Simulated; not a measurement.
A relaxation computed with an electronic-structure code, from input to last step.

```yaml
crystal:
  lattice:
    - [0.0, 2.6993208619, 2.6993208619]
    - [2.6993208619, 0.0, 2.6993208619]
    - [2.6993208619, 2.6993208619, 0.0]
  atoms:
    - { symbol: Cr, position: [0.0, 0.0, 0.0], spin: 2.23 }
    - { symbol: C, position: [0.5, 0.5, 0.5] }
    - { symbol: C, position: [0.25, 0.25, 0.25], spin: -0.12 }
    - { symbol: C, position: [0.75, 0.75, 0.75], spin: -0.12 }
basis:
  ecutwfc: 420
kpoints:
  mp_grid: { grid: [6, 6, 6] }
hamiltonian:
  xc: pbe
scf:
  occupations: { method: gaussian, width: 0.1 }
  lower_state_search: "off"
output:
  forces: true
  stress: true
  eigenvalues: true
  populations: true
magnetization:
  spin_polarized: true
relax:
  adjacent_minimum: "off"
  f_tol: 0.04
  max_steps: 70
  cell: { stress_tol: 0.4 }
```

```bash
dft run input.yaml --threads 1 --pin off --max-ram 2560MiB --backend cpu --events-out ev --progress --plain --runs-dir out
```

Method: DFT PBE, scalar-relativistic, plane waves, PAW.

Of 7 frames 6 are shown, positions in Å and forces in eV/Å; the SCF threshold varies from step to step. Steps run on the plane waves of an earlier cell, with a Pulay correction in the pressure. The basis is chosen afresh for the last frame, the zero of the energies, and at times for earlier ones too; energy and pressure step there, also at an unchanged geometry.

```xyz
4
Lattice="0.0000 2.6993 2.6993 2.6993 0.0000 2.6993 2.6993 2.6993 0.0000" Properties=species:S:1:pos:R:3:forces:R:3 pbc="T T T" step=1 free_energy_over_end_meV_per_atom=183.70 pressure_GPa=-26.51
Cr    0.0000    0.0000    0.0000    0.0000    0.0000    0.0000
C     2.6993    2.6993    2.6993    0.0000    0.0000    0.0000
C     1.3497    1.3497    1.3497    0.0000    0.0000    0.0000
C     4.0490    4.0490    4.0490    0.0000    0.0000    0.0000
4
Lattice="0.0000 2.5677 2.5677 2.5677 0.0000 2.5677 2.5677 2.5677 0.0000" Properties=species:S:1:pos:R:3:forces:R:3 pbc="T T T" step=2 free_energy_over_end_meV_per_atom=14.20 pressure_GPa=-10.12
Cr    0.0000    0.0000    0.0000    0.0000    0.0000    0.0000
C     2.5677    2.5677    2.5677    0.0000    0.0000    0.0000
C     1.2839    1.2839    1.2839    0.0000    0.0000    0.0000
C     3.8516    3.8516    3.8516    0.0000    0.0000    0.0000
4
Lattice="0.0000 2.4982 2.4982 2.4982 0.0000 2.4982 2.4982 2.4982 0.0000" Properties=species:S:1:pos:R:3:forces:R:3 pbc="T T T" step=3 free_energy_over_end_meV_per_atom=1.32 pressure_GPa=5.79
Cr    0.0000    0.0000    0.0000    0.0000    0.0000    0.0000
C     2.4982    2.4982    2.4982    0.0000    0.0000    0.0000
C     1.2491    1.2491    1.2491    0.0000    0.0000    0.0000
C     3.7474    3.7474    3.7474    0.0000    0.0000    0.0000
4
Lattice="0.0000 2.5227 2.5227 2.5227 0.0000 2.5227 2.5227 2.5227 0.0000" Properties=species:S:1:pos:R:3:forces:R:3 pbc="T T T" step=4 free_energy_over_end_meV_per_atom=-1.86 pressure_GPa=-0.38
Cr    0.0000    0.0000    0.0000    0.0000    0.0000    0.0000
C     2.5227    2.5227    2.5227    0.0000    0.0000    0.0000
C     1.2613    1.2613    1.2613    0.0000    0.0000    0.0000
C     3.7840    3.7840    3.7840    0.0000    0.0000    0.0000
4
Lattice="0.0000 2.5227 2.5227 2.5227 0.0000 2.5227 2.5227 2.5227 0.0000" Properties=species:S:1:pos:R:3:forces:R:3 pbc="T T T" step=5 free_energy_over_end_meV_per_atom=0.09 pressure_GPa=-0.72
Cr    0.0000    0.0000    0.0000    0.0000    0.0000    0.0000
C     2.5227    2.5227    2.5227    0.0000    0.0000    0.0000
C     1.2613    1.2613    1.2613    0.0000    0.0000    0.0000
C     3.7840    3.7840    3.7840    0.0000    0.0000    0.0000
4
Lattice="0.0000 2.5197 2.5197 2.5197 0.0000 2.5197 2.5197 2.5197 0.0000" Properties=species:S:1:pos:R:3:forces:R:3 pbc="T T T" step=7 free_energy_over_end_meV_per_atom=0.00 pressure_GPa=-0.01
Cr    0.0000    0.0000    0.0000    0.0000    0.0000    0.0000
C     2.5197    2.5197    2.5197    0.0000    0.0000    0.0000
C     1.2598    1.2598    1.2598    0.0000    0.0000    0.0000
C     3.7795    3.7795    3.7795    0.0000    0.0000    0.0000
```

The start puts this composition into another compound's structure type, which needn't suit it. At the end the space group is Fm-3m (tolerance 0.05 Å).

Time: 12 s on 1 thread of Arm Neoverse V2, with other jobs on the host, peak memory 0.3 GiB.

The k mesh is coarse. Only parallel moments were tried here.